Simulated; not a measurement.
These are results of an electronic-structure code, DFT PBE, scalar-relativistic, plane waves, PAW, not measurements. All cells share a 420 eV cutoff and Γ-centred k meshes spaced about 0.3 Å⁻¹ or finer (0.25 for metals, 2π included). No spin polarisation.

Relaxed structures of NbTe₇, with energies over the first row. Coordination counts Te atoms around Nb (those within 1.25 times the shortest such distance or 1.15 times the sum of covalent radii, 1.27 where that leaves under three; a plus sign parts nearer from farther groups).

```tsv
#	form	sites	V (Å³/atom)	coordination	ΔE (meV/atom)
1	R3m	Nb 3a; Te 18c, 3a	36.5	Nb 1+6	0
2	P6/mmm	Nb 1b; Te 6m, 1a	45.7	Nb 8	90
3	P6/mmm	Nb 1a; Te 6j, 1b	54.1	Nb 8	101
```

A further structure, relaxed alike:

```yaml
crystal:
  lattice:
    - [9.32561, 0.00000, 0.00000]
    - [0.00000, 9.32561, 0.00000]
    - [0.00000, 0.00000, 5.38078]
  atoms:
    - { symbol: Nb, position: [0.50000, 0.50000, 0.40507] }
    - { symbol: Te, position: [0.79301, 0.50000, 0.27945] }
    - { symbol: Te, position: [0.20699, 0.50000, 0.27945] }
    - { symbol: Te, position: [0.50000, 0.79301, 0.27945] }
    - { symbol: Te, position: [0.50000, 0.20699, 0.27945] }
    - { symbol: Te, position: [0.50000, 0.00000, 0.65134] }
    - { symbol: Te, position: [0.00000, 0.50000, 0.65134] }
    - { symbol: Te, position: [0.50000, 0.50000, 0.88623] }
```

**Question.** Where does it fall in the ranking, and at what energy?

**Answer.** It falls between rows 1 and 2, 30 meV/atom above row 1, with space group P4mm (No. 99) and 58.5 Å³/atom. Counting Te atoms around Nb, this cell has Nb 6 and row 1 has Nb 1+6. This cell holds Te–Te units of three or more atoms (shortest 2.78 Å); row 1 holds Te–Te pairs (shortest 2.73 Å). Nb has 1 Te at 2.59 Å and 5 Te at 2.79–2.81 Å; around Te on a site of symmetry m lie 1 Te at 2.78 Å and 1 Nb at 2.81 Å; Te on a site of symmetry 2mm has 2 Te at 2.78 Å; Te on a site of symmetry 4mm is surrounded by 1 Nb at 2.59 Å and 1 Nb at 2.79 Å.

Even the lowest cell shown lies +0.07 eV/atom against the elements' standard structures at this level. For metals, differences of a few meV/atom aren't resolved. No dispersion correction is applied, so the spacing and binding between layers, chains or molecules are poorly described (R3m, P6/mmm at 45.7 Å³/atom, P6/mmm at 54.1 Å³/atom), and this can change margins and order among such cells. Spin–orbit coupling, which can matter for Te, is left out. Trial moments fell under 0.15 μB along the way in R3m, P4mm and P6/mmm; another start might hold them. Cells relaxed within their symmetry can be saddle points. Some candidate types were left out of the draw beforehand, so a known form may be missing.

Wall times with 8 atoms in the input, where recorded: PBE single point (4 runs), 55 s to 1.7 min each; PBE cell relaxation (4 runs), 2.2 to 6.4 min each. They ran on one thread of Intel Xeon Platinum 8259CL (Skylake/Cascade Lake). Launch command: `dft run input.yaml --threads 1 --pin off --max-ram 2560MiB --backend cpu --events-out ev --progress --plain --runs-dir out`. This isn't a like-for-like benchmark. The hosts were shared, so the times are rough. The program was a development build.
